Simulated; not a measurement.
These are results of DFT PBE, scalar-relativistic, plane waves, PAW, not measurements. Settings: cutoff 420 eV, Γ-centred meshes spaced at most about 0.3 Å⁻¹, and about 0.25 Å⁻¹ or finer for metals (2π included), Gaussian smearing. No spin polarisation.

Each guess is relaxed in cell and atoms at zero pressure, on a coarse mesh first where it starts far from rest and then on a converged one. The steps can't lower the symmetry of the start, but it can rise. Energies are static (0 K, no zero-point motion).

This guess for ZrC isn't its lowest structure:

```cif
data_structure
_symmetry_space_group_name_H-M 'P 1'
_symmetry_Int_Tables_number 1
_cell_length_a 2.8934
_cell_length_b 2.8934
_cell_length_c 3.7674
_cell_angle_alpha 90.000
_cell_angle_beta 90.000
_cell_angle_gamma 90.000
_cell_volume 31.54
loop_
_atom_site_label
_atom_site_type_symbol
_atom_site_fract_x
_atom_site_fract_y
_atom_site_fract_z
_atom_site_occupancy
Zr1 Zr 0.50000 0.50000 0.04105 1
C1 C 0.00000 0.00000 0.53743 1
```

Question: What does it relax into?

Answer: P4mm at 15.8 Å³/atom → P4/mmm (tetragonally distorted caesium chloride type) at 12.5 Å³/atom. Conventional cell: a = 2.875 Å, c = 3.016 Å. Around Zr lie 8 C at 2.53 Å and 6 Zr at 2.88–3.02 Å; C is surrounded by 8 Zr at 2.53 Å and 6 C at 2.88–3.02 Å.

```
Zr C
1.0
     2.87541    0.00000    0.00000
     0.00000    2.87541    0.00000
     0.00000    0.00000    3.01606
Zr C
1 1
Direct
  0.50000 0.50000 0.00000
  0.00000 0.00000 0.50000
```

Question: Compare it with the lowest ZrC structure at this level.

Answer: It lies 1.23 eV/atom above the lowest of the 12 forms computed, a structure that the Crystallography Open Database (COD) lists, of the rock salt type. Space group Fm-3m (No. 225), cubic, a = 4.709 Å. Zr has 6 C at 2.35 Å; C has 6 Zr at 2.35 Å. That form has 13.0 Å³/atom and no gap on its mesh, nor has the guess's end. Counting C atoms around Zr (those within 1.25 times the shortest such distance or 1.15 times the sum of covalent radii, 1.27 where that leaves under three), the guess's end has Zr 8 and the lowest form has Zr 6.

Some candidate types were left out of the draw beforehand, so a known form may be missing.

The relaxation closes up the open, polar starting arrangement into a compact eightfold one, but higher coordination doesn't bring stronger bonding. The Zr–C contacts lengthen from 2.35 Å in rock salt to 2.53 Å here, and the result lies 1.23 eV/atom higher. In rock salt, carbon sits in octahedral holes of the metal lattice, where its 2p orbitals point straight at the Zr neighbours and overlap well with the 4d states. With a group 4 metal, the valence electrons largely fill the bonding bands. The cube of eight neighbours loses this directional match, and small carbon atoms holding Zr atoms apart at 2.88–3.02 Å probably add metal–metal repulsion, since these contacts are shorter than in elemental Zr.

The guess couldn't have reached rock salt: stretching a two-atom caesium chloride cell along its fourfold axis leads towards a layered ordering, whereas the route to rock salt needs a rhombohedral shear that breaks that axis. The end point may therefore be a saddle point rather than a metastable phase.
